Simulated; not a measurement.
Elements on the sites of an ideal rock salt lattice, at a guessed lattice constant:

```
N O Al Zr
1.0
    -3.70840   -3.70840    0.00000
     0.00000    3.70840    3.70840
    -3.70840    3.70840   -3.70840
N O Al Zr
6 6 11 1
Direct
  0.66667 0.33333 0.83333
  0.00000 0.50000 0.50000
  0.83333 0.66667 0.16667
  0.00000 0.00000 0.50000
  0.33333 0.16667 0.16667
  0.83333 0.16667 0.16667
  0.16667 0.33333 0.83333
  0.50000 0.50000 0.50000
  0.33333 0.66667 0.16667
  0.16667 0.83333 0.83333
  0.66667 0.83333 0.83333
  0.50000 0.00000 0.50000
  0.50000 0.00000 0.00000
  0.00000 0.00000 0.00000
  0.83333 0.16667 0.66667
  0.33333 0.16667 0.66667
  0.66667 0.33333 0.33333
  0.50000 0.50000 0.00000
  0.00000 0.50000 0.00000
  0.83333 0.66667 0.66667
  0.33333 0.66667 0.66667
  0.66667 0.83333 0.33333
  0.16667 0.83333 0.33333
  0.16667 0.33333 0.33333
```

Cell and atoms were relaxed without symmetry on coarser meshes and computed once more. Level of theory: DFT PBE, scalar-relativistic, plane waves, PAW.

Settings: cutoff 420 eV, Γ-centred mesh 7×7×4 on the computed 24-atom cell, Gaussian smearing of 0.10 eV; no spin polarisation.

The relaxation ran on 3×3×2 (shifted) and then 4×4×3 k points with a smearing of 0.1 eV, from sites shaken by 0.02 Å.

Task: What does the relaxation give?

Result: A volume of 10.87 Å³/atom and no gap on the mesh. It lies 1.66 eV/atom below the elements' standard states (static lattices, no corrections for gases). The atoms leave their sites by 0.92 Å (root mean square) and 1.29 Å at most, and the cell stretches by up to 8.4 % at fixed volume, so the lattice hasn't survived.

```
N O Al Zr
1.0
    -4.30247   -4.17838   -0.11640
    -0.00676    4.30146    4.30939
    -4.94093    4.70048   -4.70245
N O Al Zr
6 6 11 1
Direct
  0.58123 0.37426 0.79409
  0.94904 0.54302 0.53393
  0.88841 0.52459 0.10581
  0.93337 0.05953 0.54952
  0.38290 0.02458 0.09510
  0.88673 0.02701 0.10147
  0.07559 0.37422 0.80179
  0.42355 0.55385 0.57490
  0.37464 0.52016 0.08554
  0.06774 0.86343 0.80545
  0.56797 0.86217 0.80411
  0.40836 0.03124 0.57014
  0.55549 0.86531 0.02161
  0.05491 0.85880 0.02784
  0.75175 0.21881 0.66442
  0.25110 0.20144 0.68505
  0.78036 0.50860 0.33823
  0.55956 0.35507 0.01355
  0.04011 0.35268 0.01513
  0.75670 0.70598 0.67637
  0.24358 0.70998 0.68010
  0.78306 0.94080 0.34347
  0.39367 0.03202 0.33838
  0.26915 0.47155 0.35931
```

Spin polarisation was left out, and a magnetic state may lie lower.

Cost: 2 runs of about 8.9 core-minutes in all (earlier runs that led there not counted), on Intel Xeon 6975P-C (Granite Rapids) (shared hosts).